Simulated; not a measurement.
**Al₅Cu₃: a bulk modulus from differences**

It was reached by relaxing an invented guess, and it needn't be the stable form of this composition.

These are results of DFT PBE, scalar-relativistic, plane waves, PAW, not measurements. Cutoff 420 eV, Γ-centred 12×12×12 mesh (8-atom cell), Gaussian smearing of 0.10 eV, no spin polarisation.

```yaml
crystal:
  lattice:
    - [2.06032, 1.18953, 8.36734]
    - [-2.06032, 1.18953, 8.36734]
    - [0.00000, -2.37906, 8.36734]
  atoms:
    - { symbol: Al, position: [0.80047, 0.80047, 0.80047] }
    - { symbol: Al, position: [0.19953, 0.19953, 0.19953] }
    - { symbol: Al, position: [0.00000, 0.00000, 0.00000] }
    - { symbol: Al, position: [0.40395, 0.40395, 0.40395] }
    - { symbol: Al, position: [0.59605, 0.59605, 0.59605] }
    - { symbol: Cu, position: [0.50000, 0.50000, 0.50000] }
    - { symbol: Cu, position: [0.30157, 0.30157, 0.30157] }
    - { symbol: Cu, position: [0.69843, 0.69843, 0.69843] }
```

The cell was set to several volumes, with shape and atoms relaxed at each where symmetry leaves them free. Pressure is positive in compression, and energies count from the lowest row. No row has a gap on its mesh.

```
row  V (Å³/atom)  P (GPa)  ΔE (meV/atom)
  1       13.534    17.45           89.5
  2       13.996    11.96           47.3
  3       14.457        ?              ?
  4       14.919     3.34            4.7
  5       15.380     0.01            0.0
  6       15.842    -2.77            4.1
  7       16.303    -5.11           15.6
  8       16.918    -7.63           40.3
```

Question: Find B = −V·ΔP/ΔV from rows 4 and 6 and from rows 1 and 2, and from the two its slope B′ and its value B0 at zero pressure.

Answer: Rows 4 and 6 give −(14.919 + 15.842)/2 × (-2.77 − (3.34))/(15.842 − 14.919) = 101.8 GPa at a mean pressure of 0.28 GPa. Rows 1 and 2 give −(13.534 + 13.996)/2 × (11.96 − (17.45))/(13.996 − 13.534) = 163.6 GPa at a mean pressure of 14.71 GPa. So B′ = (163.6 − 101.8)/(14.71 − (0.28)) = 4.28 and B0 = 101.8 − 4.28 × (0.28) = 100.6 GPa. A third-order Birch–Murnaghan fit to all the energies gives B0 = 101.1 GPa and B′ = 4.7.

Question: Estimate the pressure and energy of row 3.

Answer: From row 5, V0 = 15.380 × (1 + (0.01)/100.6) = 15.382 Å³/atom. Murnaghan's form P = (B0/B′)·[(V0/V)^B′ − 1] gives (100.6/4.28) × [(15.382/14.457)^4.28 − 1] = 7.15 GPa; the computed pressure is 7.30 GPa, so the estimate is off by -0.15 GPa. The work of compression from row 4, with the mean of the two pressures, gives ΔE = 4.7 + (7.15 + 3.34)/2 × (14.919 − 14.457)/160.2 × 1000 = 19.8 meV/atom (1 eV/Å³ = 160.2 GPa); the computed value is 19.8 meV/atom.

All volumes keep the k mesh of the relaxed cell. A later test with randomly moved atoms came back to the same energy, though modes that don't fit the test's cell weren't probed.

The compound stiffens steadily under compression and softens on expansion, as expected when the kinetic energy of the valence electrons and the overlap repulsion between ion cores rise faster than the metallic cohesion. Its zero-pressure bulk modulus lies between those of elemental aluminium and copper, which fits an sp electron gas stiffened by the filled, compact Cu d shells.

The coordinates describe a CsCl-like stacking along the threefold axis with some Cu layers missing, a motif familiar from Al-rich alloys with late transition metals. The empty layers leave Al planes facing each other, and these probably take up a larger share of the compression than the filled regions, though the relaxed cell shapes would be needed to confirm it.

The difference estimate gives a lower B′ than the fit, probably because it averages over a wide pressure range in which the slope itself declines; this would also explain the underestimated pressure of row 3. The bulk modulus alone doesn't establish resistance to shear, on which hardness and ductility largely depend.

Wall times with 8 atoms in the input, where recorded: PBE cell relaxation (2 runs), 32 s to 4.4 min each; PBE fixed-volume relaxation (7 runs), 2.7 to 3.5 min each. They ran on one thread of Arm Neoverse V2. Launch command: `dft run input.yaml --threads 1 --pin off --max-ram 2560MiB --backend cpu --events-out ev --progress --plain --runs-dir out`. Each time covers all that its run computed. The hosts were shared with other jobs. The program was a development build.
